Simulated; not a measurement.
The calculation used DFT PBE, scalar-relativistic, plane waves, PAW. All cells share a 420 eV cutoff and Γ-centred k meshes spaced at most about 0.3 Å⁻¹ (about 0.25 or finer for metals, 2π included). No spin polarisation.

Temperature and zero-point effects are left out.

Question: Order these relaxed structures of CaLa2Cd3 by energy, lowest first, with the energy over the lowest of them.
A. Space group R-3m (No. 166), trigonal, a = 6.328 Å, c = 15.256 Å. Around Ca lie 6 Cd at 3.13 Å and 6 La at 3.72 Å; La has 1 La at 3.64 Å, 9 Cd at 3.65–3.74 Å, 3 Ca at 3.72 Å and 3 La at 3.93 Å; Cd is surrounded by 2 Ca at 3.13 Å, 4 Cd at 3.16 Å and 6 La at 3.65–3.74 Å.
B. Space group P6/mmm (No. 191), hexagonal, a = 6.532 Å, c = 5.509 Å. Ca is surrounded by 6 Cd at 3.27 Å; around La lie 6 Cd at 3.34 Å and 3 La at 3.77 Å; Cd is surrounded by 2 Ca at 3.27 Å, 4 Cd at 3.27 Å and 4 La at 3.34 Å.

Answer: A (0 meV/atom), B (132 meV/atom). Counting all near atoms (those within 1.25 times the shortest distance at each site; a plus sign parts nearer from farther groups): A has Ca 6+6, La 16, Cd 6+6; B has Ca 6, La 6+3, Cd 10. Both come from invented guesses.

Cells relaxed within their symmetry can be saddle points. Some types were kept out of the candidates beforehand, so the set may lack a known form.
